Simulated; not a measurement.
Computed with DFT PBE, scalar-relativistic, plane waves, PAW. All cells share a 420 eV cutoff and Γ-centred k meshes spaced at most about 0.3 Å⁻¹ (about 0.25 or finer for metals, 2π included). Spin is collinear.

These are static total energies at zero pressure.

**Question.** Which of these relaxed structures of MoF₂ is the lowest in energy?
1.
(parallel moments up to 0.3 μB)
```
Mo F
1.0
     4.09356    0.00000    0.00000
     0.00000    4.09356    0.00000
     0.00000    0.00000    2.53119
Mo F
1 2
Direct
  0.00000 0.00000 0.00000
  0.50000 0.00000 0.00000
  0.00000 0.50000 0.00000
```

2.
(parallel moments up to 0.4 μB)
```
Mo F
1.0
     1.37562    0.79421    6.38184
    -1.37562    0.79421    6.38184
     0.00000   -1.58843    6.38184
Mo F
1 2
Direct
  0.00001 0.00001 0.00001
  0.25063 0.25063 0.25063
  0.41606 0.41606 0.41606
```

**Answer.** 1. The other, cell 2, lies 0.31 eV/atom higher. Forms: cell 1 P4/mmm; cell 2 3R molybdenite type, R3m. Counting F atoms around Mo (those within 1.25 times the shortest such distance or 1.15 times the sum of covalent radii): cell 1 has Mo 4; cell 2 has Mo 6. Both come from invented guesses.

Weakly bound directions are ill-defined at this level, which has no dispersion term (R3m), and this can change margins and order among such cells. The magnetic state reached may not be the lowest. Cells relaxed within their symmetry can be saddle points. Some types were kept out of the candidates beforehand, so the set may lack a known form.
